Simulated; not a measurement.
Computed with DFT PBE, scalar-relativistic, plane waves, PAW, and for the lanthanide a 4f-in-core norm-conserving potential. Plane waves to 690 eV, a 12×12×12 mesh through Γ for the 5-atom cell and 0.10 eV Gaussian smearing; no spin polarisation.

Formation energies are uncorrected and refer to the elements' standard structures at the same level. The references include black phosphorus.

Q: Suggest a trial structure for a tetragonal metal with formula Sm4P, with a formation energy near −0.36 eV/atom and about 30 Å³ per atom, in a cell of 5 atoms.

A: Sm4P, space group I4/mmm (No. 139). Sm has 2 P at 2.95 Å, 2 Sm at 3.29 Å and 6 Sm at 3.61–3.65 Å; around P lie 8 Sm at 2.95 Å and 2 P at 3.61 Å.

```xyz
5
Lattice="-4.5701 4.5701 1.8058 4.5701 -4.5701 1.8058 4.5701 4.5701 -1.8058" Properties=species:S:1:pos:R:3 pbc="T T T"
Sm    2.3285    0.0000    1.8058
Sm    2.2416    4.5701    0.0000
Sm    0.0000    2.3285    1.8058
Sm    4.5701    2.2416    0.0000
P     0.0000    0.0000    0.0000
```

* Volume per atom: 30.17 Å³
* Density: 6.96 g/cm³
* Energy over the elements: −0.36 eV/atom
* Gap on the 12×12×12 mesh of the 5-atom cell: 0 eV (a metal)

The cell was found from a structure generator's guess, not taken from experiment. Other answers may fit too; this one was computed.

The reference form of P is held partly by dispersion forces, which this level lacks. A structure relaxed within its symmetry needn't be a true minimum. Another cell of Sm4P relaxed alike, in I4/m, lies 62 meV/atom lower, so this cell isn't the stable form at this level.

The lanthanide is trivalent by construction, without f bands, f moments or other valences. The reference runs of the other elements, and any phases without the lanthanide, used 420 eV, which shifts energies against them by under 10 meV/atom. The lanthanide's reference is the lowest of its hcp, dhcp and fcc cells.

Wall-clock times with 5 atoms in the input, where recorded: PBE single point, 9.7 s; PBE cell relaxation (4 runs), 89 s to 9.3 min each. They ran on one thread of Intel Xeon at 2.7 GHz. Launch command: `dft run input.yaml --threads 1 --pin off --max-ram 2560MiB --backend cpu --events-out ev --progress --plain --runs-dir out`. The times give a sense of scale, and aren't a controlled comparison. The hosts were shared with other jobs. The program was a development build.
